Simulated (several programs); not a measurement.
ZnO (honeycomb monolayer) from semi-empirical methods to plane-wave DFT

ZnO (honeycomb monolayer), relaxed with r2SCAN in the unnamed code, was computed with several methods. In-plane lattice: a = 3.241 Å, b = 3.241 Å, γ = 120.0°; thickness between the outer nuclei 0.00 Å. Zn has 3 O at 1.87 Å; O has 3 Zn at 1.87 Å. Simulation only: spin-unpolarised, and no claim that this is the phase found in nature.

```
CELL_PARAMETERS angstrom
3.24060 0.00000 0.00000
-1.62030 2.80644 0.00000
0.00000 0.00000 24.60000
ATOMIC_POSITIONS crystal
Zn 0.33333 0.66667 0.33333
O 0.66667 0.33333 0.33333
```
Two periodic directions, a and b.

Gaps and times are for a single point on this cell. Times are rough, from shared hosts (AMD EPYC 7R13 Processor; Arm Neoverse V1; NVIDIA H100 80GB HBM3), and each method has its own mesh and cell size. PM6 (MOPAC), PM7 (MOPAC), GFN1-xTB (tblite), GFN2-xTB (tblite) treat a cluster of cells at its zone centre, which samples few k points: where these miss a band edge, the gap comes out too large for that reason alone. Gaps from k meshes are read at a limited set of points (mesh, symmetry points, PBE's band edges), so each method's own least gap may be somewhat smaller. xTB and the PM methods were fitted mostly to molecules, and can miss a solid's gap by electronvolts. Minimal bases can be far off for gaps. Times of the plane-wave ladder aren't listed, since it ran on unlike processors and cards. GLLB-SC's gap includes the derivative discontinuity. d marks a direct gap, i an indirect one (no mark: not told apart), a dash a value that wasn't computed or didn't pass its checks.

```json
{"method": "PM7 (MOPAC)", "kind": "semi-empirical", "gap (eV)": "2.84", "atoms computed": "cluster", "processor time": "–"}
{"method": "PM6 (MOPAC)", "kind": "semi-empirical", "gap (eV)": "3.53", "atoms computed": "cluster", "processor time": "–"}
{"method": "GFN1-xTB (tblite)", "kind": "tight binding", "gap (eV)": "2.22", "atoms computed": "cluster", "processor time": "–"}
{"method": "GFN2-xTB (tblite)", "kind": "tight binding", "gap (eV)": "1.45", "atoms computed": "cluster", "processor time": "–"}
{"method": "light PBE (260 eV and a coarse mesh)", "kind": "light plane-wave", "gap (eV)": "1.73 d", "atoms computed": "2", "processor time": "2.4 s"}
{"method": "LDA", "kind": "semilocal", "gap (eV)": "1.66 d", "atoms computed": "2", "processor time": "–"}
{"method": "PBE/single zeta (GPAW)", "kind": "small basis", "gap (eV)": "1.94 d", "atoms computed": "2", "processor time": "–"}
{"method": "PBE", "kind": "semilocal", "gap (eV)": "1.66 d", "atoms computed": "2", "processor time": "–"}
{"method": "r2SCAN0", "kind": "hybrid", "gap (eV)": "4.33 d", "atoms computed": "2", "processor time": "–"}
{"method": "HSE06", "kind": "hybrid", "gap (eV)": "3.31 d", "atoms computed": "2", "processor time": "–"}
{"method": "r2SCAN", "kind": "semilocal", "gap (eV)": "2.06 d", "atoms computed": "2", "processor time": "–"}
{"method": "r2SCANh", "kind": "hybrid", "gap (eV)": "2.96 d", "atoms computed": "2", "processor time": "–"}
{"method": "GLLB-SC (GPAW)", "kind": "model potential", "gap (eV)": "3.65", "atoms computed": "2", "processor time": "–"}
{"method": "PBE0", "kind": "hybrid", "gap (eV)": "4.04 d", "atoms computed": "2", "processor time": "–"}
```

Against HSE06 (3.31 eV) and with closed or daggered gaps left aside, the nearest gap at the points sampled is that of PM6 (MOPAC) (+0.22 eV) and the farthest that of GFN2-xTB (tblite) (-1.86 eV). HSE06 is only a yardstick of convenience, and nearness to it can be luck.
